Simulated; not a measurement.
**Polymorphs of Rb₃Zn₂**

Computed with DFT PBE, scalar-relativistic, plane waves, PAW. Settings: cutoff 420 eV, Γ-centred meshes spaced at most about 0.3 Å⁻¹, and about 0.25 Å⁻¹ or finer for metals (2π included), Gaussian smearing. No spin polarisation.

The zero of energy is the elements' standard structures at the same level; no fitted shifts are applied.

Temperature and zero-point effects are left out. Larger cells and other orderings weren't all tried, so the list isn't exhaustive. The k mesh leaves some 4 meV/atom of noise in the energy of each metallic cell.

Invented guesses were relaxed alike, and ends that match in structure were merged. ΔE counts from the first row. Coordination counts all near atoms (those within 1.25 times the shortest distance at each site; a plus sign parts nearer from farther groups; a slash parts the counts of unlike sites). The ends were matched against large subsets of the Crystallography Open Database and the Materials Project, so a missing match doesn't prove that a structure is unreported.

| # | reached from | type and space group | atoms | Å³/atom | coordination | ΔE (meV/atom) | gap on mesh (eV) | in databases |
| --- | --- | --- | --- | --- | --- | --- | --- | --- |
| 1 | Al2S3 type (R-3c) | R-3c (No. 167) | 10 | 55.1 | Rb 4, Zn 1 | 0 | 0.00 | no match |
| 2 | random cell | I4/mmm (No. 139) | 5 | 52.2 | Rb 4+4/2+8, Zn 1 | 27 | 0.00 | no match |
| 3 | random cell | R-3m (No. 166) | 5 | 52.0 | Rb 2+8, Zn 1 | 40 | 0.00 | no match |
| 4 | Mg2Sb3 type (P-3m1) | P-3m1 (No. 164) | 5 | 52.4 | Rb 11/6+6, Zn 11 | 46 | 0.00 | no match |
| 5 | random cell | P6_3/mmc (No. 194) | 10 | 46.7 | Rb 3+8/14, Zn 2+3/2+6 | 48 | 0.00 | no match |
| 6 | random cell | P6/mmm (No. 191) | 5 | 56.7 | Rb 6+6, Zn 2 | 68 | 0.00 | no match |

The lowest: Space group R-3c (No. 167), trigonal, a = 9.034 Å, c = 23.369 Å. Rb is surrounded by 4 Zn at 3.68–3.84 Å and 8 Rb at 4.81–4.88 Å; Zn has 1 Zn at 2.59 Å and 6 Rb at 3.68–3.84 Å. Its energy over the elements is +0.15 eV/atom. The separate elements lie lower, so it is unstable against them. An observed structure of this formula, if there is one, may be missing.

```xyz
10
Lattice="4.5168 2.6077 7.7898 -4.5168 2.6077 7.7898 0.0000 -5.2155 7.7898" Properties=species:S:1:pos:R:3 pbc="T T T"
Rb   -1.0669   -2.6077    9.7372
Rb   -1.7249    2.2278    9.7372
Rb    2.7918    0.3799    9.7372
Rb    1.7249   -2.2278   13.6321
Rb   -2.7918   -0.3799   13.6321
Rb    1.0669    2.6077   13.6321
Zn    0.0000    0.0000   18.8202
Zn    0.0000    0.0000    7.1355
Zn    0.0000    0.0000    4.5491
Zn    0.0000    0.0000   16.2338
```

The second: Space group I4/mmm (No. 139), tetragonal, a = 7.059 Å, c = 10.472 Å. Rb on a site of symmetry -4m2 has 4 Zn at 3.78 Å and 4 Rb at 4.39 Å; around Rb on a site of symmetry 4/mmm lie 2 Zn at 3.97 Å and 8 Rb at 4.39 Å; Zn is surrounded by 1 Zn at 2.53 Å and 5 Rb at 3.78–3.97 Å. Counting all near atoms, the first has Rb 4, Zn 1 and the second has Rb 4+4/2+8, Zn 1. Cells relaxed within their symmetry can be saddle points.

```xyz
5
Lattice="-3.5294 3.5294 5.2358 3.5294 -3.5294 5.2358 3.5294 3.5294 -5.2358" Properties=species:S:1:pos:R:3 pbc="T T T"
Rb    0.0000    3.5294    2.6179
Rb    3.5294    0.0000    2.6179
Rb    0.0000    0.0000    0.0000
Zn    0.0000    0.0000    6.4995
Zn    0.0000    0.0000    3.9721
```

Some structure types and database cells were kept out of the candidates from the start, so a known form may be missing.
